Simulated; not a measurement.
5 guesses for Cd3Te2 and where they end

These are results of an electronic-structure code, DFT PBE, scalar-relativistic, plane waves, PAW, not measurements. All cells share a 420 eV cutoff and Γ-centred k meshes spaced about 0.3 Å⁻¹ or finer (0.25 for metals, 2π included). No spin polarisation in the final relaxations.

Each guess was relaxed in cell and atoms at zero pressure, within the symmetry of its start. All energies are static (0 K, no zero-point motion). Coordination counts Te atoms around Cd (those within 1.25 times the shortest such distance or 1.15 times the sum of covalent radii, 1.27 where that leaves under three; the shortest distance is added where it exceeds 1.18 times the sum of covalent radii; a slash parts the counts of unlike sites).

```csv
guess,made from,start group,V start (Å³/atom),end group,V end (Å³/atom),coordination at the end,gap on mesh (eV),E over the lowest end (meV/atom)
1,Ti3C2 type,P6_3/mmc,25.4,P6_3/mmc,31.8,Cd 3/6,0,21
2,a cell proposed by chemical analogy,P-4m2,33.3,P-4m2,41.1,Cd 2/4,0.21,0
3,a cell proposed by chemical analogy,R-3m,26.9,R-3m (anti-tetradymite),28.6,Cd 3/6,0,59
4,Sn3Pt2 type,P6_3/mmc,25.6,?,?,?,?,?
5,a cell proposed by chemical analogy,P-3m1,26.9,P-3m1,37.8,Cd 4/6 from 4.0 Å,0.23,71
```

Guess 4 as it starts:

```yaml
crystal:
  lattice:
    - [4.62122, 0.00000, 0.00000]
    - [-2.31061, 4.00210, 0.00000]
    - [0.00000, 0.00000, 13.81889]
  atoms:
    - { symbol: Cd, position: [0.00000, 0.00000, 0.25000] }
    - { symbol: Cd, position: [0.00000, 0.00000, 0.75000] }
    - { symbol: Cd, position: [0.33333, 0.66667, 0.93000] }
    - { symbol: Cd, position: [0.66667, 0.33333, 0.43000] }
    - { symbol: Cd, position: [0.33333, 0.66667, 0.57000] }
    - { symbol: Cd, position: [0.66667, 0.33333, 0.07000] }
    - { symbol: Te, position: [0.33333, 0.66667, 0.14300] }
    - { symbol: Te, position: [0.66667, 0.33333, 0.64300] }
    - { symbol: Te, position: [0.33333, 0.66667, 0.35700] }
    - { symbol: Te, position: [0.66667, 0.33333, 0.85700] }
```

Task: Predict the end of this guess and its energy over the lowest end.

Result: It ends in space group P6_3/mmc (No. 194), with a = 4.676 Å, c = 19.876 Å, 37.6 Å³/atom and a gap of 0.22 eV. It lies 70 meV/atom over the lowest end, above guess 3 and within the noise of guess 5. Counting Te atoms around Cd, this end has Cd 4/6 from 4.0 Å and the lowest (guess 2) has Cd 2/4.

```yaml
crystal:
  lattice:
    - [4.67583, 0.00000, 0.00000]
    - [-2.33791, 4.04939, 0.00000]
    - [0.00000, 0.00000, 19.87579]
  atoms:
    - { symbol: Cd, position: [0.00000, 0.00000, 0.25000] }
    - { symbol: Cd, position: [0.00000, 0.00000, 0.75000] }
    - { symbol: Cd, position: [0.33333, 0.66667, 0.94777] }
    - { symbol: Cd, position: [0.66667, 0.33333, 0.44777] }
    - { symbol: Cd, position: [0.33333, 0.66667, 0.55223] }
    - { symbol: Cd, position: [0.66667, 0.33333, 0.05223] }
    - { symbol: Te, position: [0.33333, 0.66667, 0.10164] }
    - { symbol: Te, position: [0.66667, 0.33333, 0.60164] }
    - { symbol: Te, position: [0.33333, 0.66667, 0.39836] }
    - { symbol: Te, position: [0.66667, 0.33333, 0.89836] }
```

Energies over the elements count from the elements' standard structures at the same level, with no fitted energy shifts.

Task: Is the lowest end bound against the elements?

Result: Yes: its formation energy is −0.252 eV/atom. A negative formation energy is needed for stability but isn't enough: competing phases decide.

The k mesh leaves some 4 meV/atom of noise in the energy of each metallic cell. Weakly bound directions are ill-defined at this level, which has no dispersion term (P6_3/mmc at 37.6 Å³/atom, P-3m1), and this can change margins and order among such cells. These runs have no spin–orbit coupling, which can matter for Te. Kohn–Sham gaps at this level usually fall short of measured ones. The missing spin–orbit coupling can work the other way here. The reference form of Te is held partly by dispersion forces, which this level lacks. Cells relaxed within their symmetry can be saddle points. A lower structure may well exist outside this small set. Some structure types and database cells were kept out of the candidates from the start, so a known form may be missing.

Time and hardware: 10 of the runs behind this (PBE cell relaxation; inputs of 5 to 10 atoms) took 26 s to 7.5 min of wall time each (median 2.2 min), on one thread of Arm Neoverse V2. Launch command: `dft run input.yaml --threads 1 --pin off --max-ram 2560MiB --backend cpu --events-out ev --progress --plain --runs-dir out`. The hosts were shared, so the times are rough. The program was a development build.
